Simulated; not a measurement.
ZrP, relaxed from a wurtzite start to space group P6_3/mmc (read at 0.02 Å)

Computed with an electronic-structure code (plane waves, PAW, 420 eV cutoff): PBE, scalar-relativistic, no spin polarisation, Γ-centred 10×10×8 mesh, 0.05 eV Gaussian smearing. The datasets are the program's generated set soft_2.

```
CELL_PARAMETERS angstrom
4.46825 0.00000 0.00000
-2.23413 3.86962 0.00000
0.00000 0.00000 5.20611
ATOMIC_POSITIONS crystal
Zr 0.66667 0.33333 0.06260
Zr 0.33333 0.66667 0.56260
P 0.66667 0.33333 0.56260
P 0.33333 0.66667 0.06260
```

This is a trial structure; measured cells of the compound in the Crystallography Open Database are in space group Fm-3m (rock salt).

The cell is relaxed to zero pressure at this level.

The cell has space group P6_3/mmc (read at 0.01 Å). In it the stress is 0.00, 0.00, -0.01, 0.00, 0.00, 0.00 GPa and the largest force component 0.000 eV/Å. Each change below starts from this cell, without further relaxation. Stress is in GPa, positive in compression, in the order xx, yy, zz, yz, xz, xy; energies are counted from the cell above and are free energies with the smearing's entropy, which match forces and stress in a metal.

Problem. One atom was moved along a Cartesian axis, and these forces appeared. Which atom, and about how far?
| atom | Fx (eV/Å) | Fy | Fz |
| --- | --- | --- | --- |
| Zr1 | 0.166 | -0.005 | 0.000 |
| Zr2 | 0.008 | 0.000 | 0.000 |
| P3 | 0.029 | 0.000 | 0.000 |
| P4 | -0.203 | 0.005 | 0.000 |

Solution. Atom 4 (P) is moved by 0.02 Å along x; the energy changes by 2.0 meV per cell.

Problem. One atom was moved along a Cartesian axis, and these forces appeared. Which atom, and about how far?
```
atom  Fx (eV/Å)      Fy     Fz
 Zr1      0.065  -0.006  0.000
 Zr2     -0.505   0.033  0.000
  P3      0.414  -0.029  0.000
  P4      0.026   0.003  0.000
```

Solution. Atom 2 (Zr) is moved by 0.05 Å along x; the energy changes by 12.6 meV per cell.

Problem. What stress follows from an engineering strain of 1 % in xy, atoms carried along?

Solution. 0.02, 0.00, -0.01, 0.00, 0.00, -0.57 GPa; the energy changes by 1.6 meV per cell.
```tsv
atom	Fx (eV/Å)	Fy	Fz
Zr1	0.100	-0.002	0.000
Zr2	-0.100	0.002	0.000
P3	0.107	-0.001	0.000
P4	-0.107	0.001	0.000
```
The change of the stress over the strain gives a clamped-atom stiffness of about 57 GPa for this component.
In a harmonic crystal the energy would rise by V(½Cε² − σ₀ε), with σ₀ the stress of the unstrained cell, = 1.6 meV, which matches.

Problem. What stress follows from an engineering strain of -1 % in zz, atoms carried along?

Solution. 0.22, 0.22, 3.26, 0.00, 0.00, 0.00 GPa; the energy changes by 9.0 meV per cell.
The change of the stress over the strain gives a clamped-atom stiffness of about 327 GPa for this component, a secant value that lies under the elastic constant in tension and over it in compression, by several per cent for each per cent of strain.
In a harmonic crystal the energy would rise by V(½Cε² − σ₀ε), with σ₀ the stress of the unstrained cell, = 9.1 meV, which matches.

Problem. All atoms and the cell are disturbed at random:
```
CELL_PARAMETERS angstrom
4.47866 -0.00306 0.03498
-2.24198 3.88041 -0.03115
0.04075 -0.01838 5.14516
ATOMIC_POSITIONS crystal
Zr 0.68038 0.33991 0.05985
Zr 0.32329 0.66465 0.57068
P 0.67495 0.33628 0.57279
P 0.32138 0.65916 0.04708
```
Give the energy change, the stress and the forces.

Solution. 216.0 meV per cell; stress 1.91, -1.09, 5.10, 0.11, -0.64, 3.13 GPa.
| atom | Fx (eV/Å) | Fy | Fz |
| --- | --- | --- | --- |
| Zr1 | -0.862 | -0.523 | 0.531 |
| Zr2 | 0.687 | 0.239 | -1.355 |
| P3 | -0.658 | -0.243 | -0.916 |
| P4 | 0.833 | 0.528 | 1.739 |

Problem. All atoms and the cell are disturbed at random:
```xyz
4
Lattice="4.5496 -0.0029 0.0070 -2.2773 3.8798 -0.0240 0.0082 -0.0276 5.1240" Properties=species:S:1:pos:R:3 pbc="T T T"
Zr    2.2674    1.2170    0.2587
Zr   -0.0351    2.6980    2.9099
P     2.2867    1.2443    2.8485
P     0.0357    2.5599    0.3561
```
Give the energy change, the stress and the forces.

Solution. 262.1 meV per cell; stress -5.35, 4.23, 4.59, 0.68, -0.22, -0.02 GPa.
```tsv
atom	Fx (eV/Å)	Fy	Fz
Zr1	0.253	0.867	0.529
Zr2	0.290	-2.036	0.011
P3	-0.185	1.599	-0.089
P4	-0.358	-0.430	-0.451
```

Run times: 7 timed runs behind this (PBE single point; inputs of 4 atoms) took 3.5 to 35 s of wall time each (median 28 s), on 2 threads of Arm Neoverse V2. Launch command: `dft run input.yaml --threads 2 --pin off --max-ram 2662MiB --backend cpu --events-out ev --progress --plain --runs-dir out`. The hosts were shared, so the times are rough. The program was a development build.
